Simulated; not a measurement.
Input

```yaml
crystal:
  lattice:
    - [0.0, 2.9979751938, 2.9979751938]
    - [2.9979751938, 0.0, 2.9979751938]
    - [2.9979751938, 2.9979751938, 0.0]
  atoms:
    - { symbol: As, position: [0.125, 0.125, 0.125] }
    - { symbol: As, position: [0.875, 0.875, 0.875] }
hamiltonian:
  xc: revpbe
  pseudopotentials:
    kind: paw
    paw:
      As: "pseudopotentials/As.paw"
basis:
  ecutwfc: 420
  fft_grid_basis: typed
kpoints:
  mp_grid: { grid: [10, 10, 10], shift: [0, 0, 0] }
magnetization:
  spin_polarized: false
scf:
  occupations: { method: fermi_dirac, width: 0.1 }
  lower_state_search: "off"
output:
  stress: true
```

Terminal output

```
Engine: dft, aarch64-unknown-linux-gnu
Pseudopotentials: kind: paw
Pseudopotential: As, paw, valence charge 15, recommended cutoff 420 eV (normal) 
Functional definition: revPBE
  parameter kappa = 1.245
  parameter beta = 0.06672455060314922
  exchange = pbe_x(kappa = kappa, mu = beta*pi^2/3)
  correlation = pbe_c(beta = beta)
Crystal: 2 atoms, lattice volume = 53.891 Å³
Basis set: ecut = 420 eV, 1067 PW (Γ)
Bands: 19, of which v1, the nominal top of the filled ones, is band 15 counted from 1 (14 counted from 0)
Symmetry: 48 space group operations
Space group: Fd-3m (ITA 227), of the structure as read, at distance tolerance 3.8e-5 Å
k-points: 47 of 1000
Non-local potential: As, projectors of the file, l = 0: 2, l = 1: 2, l = 2: 3, l = 3: 1
PAW form: soft (Blöchl's): semilocal exchange-correlation on the pseudo side does not see the compensation charge
PAW frozen core: As, regenerated for the run's functional, and the local potential with it (the file was generated under x = pbe(κ = 0.804, μ = 0.2195149727645171), c = pbe(β = 0.06672455060314922))
PAW one-centre angular grid: As, 590 points (default); XC on 64 Gauss nodes
Initial density: superposition of atomic densities (neutral atoms: chi_scale 0, normalization atom), corrected by the library's trained network
Initial wavefunctions: pseudopotential atomic-orbital guess
Functional: x = revpbe(κ = 1.245, μ = 0.2195149727645171), c = pbe(β = 0.06672455060314922)
SCF iter   1: F=—  HF=-9719.979165 eV  |F-HF|=—  |Δ(HF+E_count)|=         —  Δρ=1.08e-3  dr2=5.35e-4  ethr=1.77e-3  ⟨swp⟩=5.3  Hψ=4116  notcnv=0
SCF iter   2: F=—  HF=-9719.979905 eV  |F-HF|=—  |Δ(HF+E_count)|=   7.40e-4  Δρ=4.15e-4  dr2=8.45e-5  ethr=1.78e-6  ⟨swp⟩=2.0  Hψ=1997  notcnv=0
SCF iter   3: F=—  HF=-9719.979837 eV  |F-HF|=—  |Δ(HF+E_count)|=   6.80e-5  Δρ=1.92e-4  dr2=4.46e-5  ethr=2.82e-7  ⟨swp⟩=2.0  Hψ=1610  notcnv=0
SCF iter   4: F=—  HF=-9719.979880 eV  |F-HF|=—  |Δ(HF+E_count)|=   4.28e-5  Δρ=7.67e-5  dr2=6.52e-6  ethr=1.49e-7  ⟨swp⟩=2.0  Hψ=1615  notcnv=0
SCF iter   5: F=—  HF=-9719.979887 eV  |F-HF|=—  |Δ(HF+E_count)|=   7.52e-6  Δρ=1.11e-5  dr2=1.48e-7  ethr=2.17e-8  ⟨swp⟩=3.0  Hψ=1672  notcnv=0
SCF iter   6: F=-9719.979887 eV  HF=-9719.979887 eV  |F-HF|=8.00e-11  |Δ(HF+E_count)|=   8.24e-8  Δρ=1.38e-6  dr2=1.34e-9  ethr=3.33e-10  ⟨swp⟩=4.5  Hψ=2856  notcnv=0
SCF 1 converged in 6 iterations: F = -9719.979887 eV  dr2 = 1.34e-9
SCF converged after 6 iterations
Free energy (F): -9719.979887 eV
Harris-Foulkes:  -9719.979887 eV  (|F-HF|=8.00e-11)
Internal energy: -9719.938471 eV  (E = F + TS)
E sigma→0 (E₀):  -9719.959179 eV
Entropy (-TS):   -0.041417 eV (-20.708 meV/atom)
Fermi energy:    7.705036 eV
--- Per-component energies (eV) ---
  E_band       = -550.360477
  E_kinetic    = 203.844083
  E_local      = -3946.113622  (includes V_loc(G=0)·N_el)
  E_nonlocal   = -1344.321291
  E_hartree    = 2111.346038
  E_xc         = -158.027448
  E_vxc        = -157.372483  (∫ρ·V_xc dr)
  E_paw        = -3675.565713  (= ΣΔE_a)
  E_vpaw       = 470.913155  (= ΣTr[D̂ρ^β])
  E_aug_tail   = 0.000017  (compensation charges beyond the density's cutoff)
  E_ewald      = -2910.763906
  E_core_change = -0.336629  (= ΣΔE_core)
  E_smearing   = -0.041417  (= −TS)
  E_closure    = -0.000000  (closes the sum)
  Σ components = -9719.979887   (vs F -9719.979887, Δ=0.00e0)
--- Stress (GPa, compression-positive) ---
        4.010221      -0.000000       0.000000
       -0.000000       4.010221       0.000000
        0.000000      -0.000000       4.010221
  P = ⅓ Tr σ = 4.0102 GPa (40.102 kbar)
```

Timing: the revPBE equation of state behind this (2 atoms in its input) took 1.2 s of wall time on 2 threads of Arm Neoverse V1. The host was shared, so the time is rough. The program was a development build.
